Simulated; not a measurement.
A free-standing honeycomb monolayer of BN was relaxed with 5 functionals in a PAW code, cell and atoms free, the symmetry of the start kept (meshes: PBE 12×12×1, r2SCAN 12×12×1, PBEsol 12×12×1, LDA 12×12×1, HSE06 9×9×1). All values are calculated for a non-magnetic cell, which may be hypothetical.

The LDA result:
```cif
data_structure
_symmetry_space_group_name_H-M 'P 1'
_symmetry_Int_Tables_number 1
_cell_length_a 2.4879
_cell_length_b 2.4879
_cell_length_c 24.6000
_cell_angle_alpha 90.000
_cell_angle_beta 90.000
_cell_angle_gamma 120.000
_cell_volume 131.86
loop_
_atom_site_label
_atom_site_type_symbol
_atom_site_fract_x
_atom_site_fract_y
_atom_site_fract_z
_atom_site_occupancy
B1 B 0.33333 0.66667 0.33333 1
N1 N 0.66667 0.33333 0.33333 1
```
Two periodic directions, a and b.

In-plane lattice: a = 2.488 Å, b = 2.488 Å, γ = 120.0°; thickness between the outer nuclei 0.00 Å. B is surrounded by 3 N at 1.44 Å; N is surrounded by 3 B at 1.44 Å.

(1) How does the cell change with HSE06?

(2) What lattice does r2SCAN give?

(3) Held at the r2SCAN cell, what mean stress do LDA and PBE find, and does its sign point to their own minimum?

Results:

(1) a = 2.495 Å; the area differs by +0.6 % from LDA's. Around B lie 3 N at 1.44 Å; around N lie 3 B at 1.44 Å.

(2) a = 2.500 Å; the area differs by +1.0 % from LDA's. B has 3 N at 1.44 Å; N has 3 B at 1.44 Å.

(3) Yes. LDA -1.83 N/m, and its relaxed area is -1.0 % from r2SCAN's; PBE +1.73 N/m, and its relaxed area is +1.0 % from r2SCAN's. Compression counts positive, so a positive stress asks for a larger cell.

Time and hardware: 7 timed runs behind this (inputs of 2 atoms) needed 1.9 to 46 s of wall time each (median 11 s), on 2 threads of AMD EPYC 7R13 (Zen 3), plus one NVIDIA H100 GPU for 5 of the runs. Of these: LDA single point, 1.9 s on 2 threads; PBE relaxation, 46 s on one NVIDIA H100 GPU, with 2 threads. This isn't a like-for-like benchmark. The hosts were shared, so the times are rough. The program was a development build.
